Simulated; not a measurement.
Elements on the sites of an ideal bcc lattice, at a guessed lattice constant:

```yaml
crystal:
  lattice:
    - [-3.30040, -3.30040, 3.30040]
    - [-3.30040, 3.30040, -3.30040]
    - [1.65020, -4.95060, -4.95060]
  atoms:
    - { symbol: Ti, position: [0.16667, 0.16667, 0.66667] }
    - { symbol: Ti, position: [0.33333, 0.33333, 0.33333] }
    - { symbol: Ti, position: [0.00000, 0.00000, 0.00000] }
    - { symbol: Zr, position: [0.66667, 0.66667, 0.66667] }
    - { symbol: Zr, position: [0.16667, 0.66667, 0.66667] }
    - { symbol: Zr, position: [0.50000, 0.00000, 0.00000] }
    - { symbol: Ta, position: [0.33333, 0.83333, 0.33333] }
    - { symbol: Re, position: [0.66667, 0.16667, 0.66667] }
    - { symbol: Re, position: [0.83333, 0.83333, 0.33333] }
    - { symbol: Re, position: [0.83333, 0.33333, 0.33333] }
    - { symbol: Re, position: [0.50000, 0.50000, 0.00000] }
    - { symbol: Re, position: [0.00000, 0.50000, 0.00000] }
```

Cell and atoms were relaxed without symmetry on coarser meshes and computed once more. Level of theory: DFT PBE, scalar-relativistic, plane waves, PAW.

Plane waves to 420 eV, a k mesh through Γ of 7×7×5 on the computed 12-atom cell and Gaussian smearing (0.10 eV); no spin polarisation.

The relaxation ran on 3×3×2 (shifted) and then 4×4×3 k points with a smearing of 0.1 eV, from sites shaken by 0.02 Å.

Q: What does the relaxation give?

A: A volume of 16.89 Å³/atom and no gap on the mesh. It lies 0.12 eV/atom below the elements' standard states (static lattices, no corrections for gases). The atoms leave their sites by 0.07 Å (root mean square) and 0.11 Å at most, and the cell stretches by up to 0.8 % at fixed volume.

```
CELL_PARAMETERS angstrom
-3.23010 -3.24774 3.20602
-3.25439 3.25276 -3.22492
1.61055 -4.86013 -4.80247
ATOMIC_POSITIONS crystal
Ti 0.16796 0.16334 0.66308
Ti 0.33427 0.33356 0.32149
Ti 0.99844 0.99420 0.01512
Zr 0.66624 0.66490 0.66599
Zr 0.15171 0.65098 0.66237
Zr 0.50465 0.00463 0.99976
Ta 0.32842 0.83759 0.33469
Re 0.66950 0.17010 0.66219
Re 0.83285 0.83349 0.32396
Re 0.83520 0.32611 0.32966
Re 0.49460 0.50025 0.01049
Re 0.00007 0.48873 0.00482
```

The final mesh leaves forces up to 0.09 eV/Å and stresses up to 0.4 GPa: the relaxation ran on a coarser mesh, so the cell's shape, its bonds and its energy belong partly to that mesh.

Spin-orbit coupling is left out, which matters for the bands of heavy elements. Spin polarisation was left out, and a magnetic state may lie lower.

Cost: 2 runs of about 7.4 core-minutes in all (earlier runs that led there not counted), on Intel Xeon Platinum 8259CL (Skylake/Cascade Lake) (shared hosts).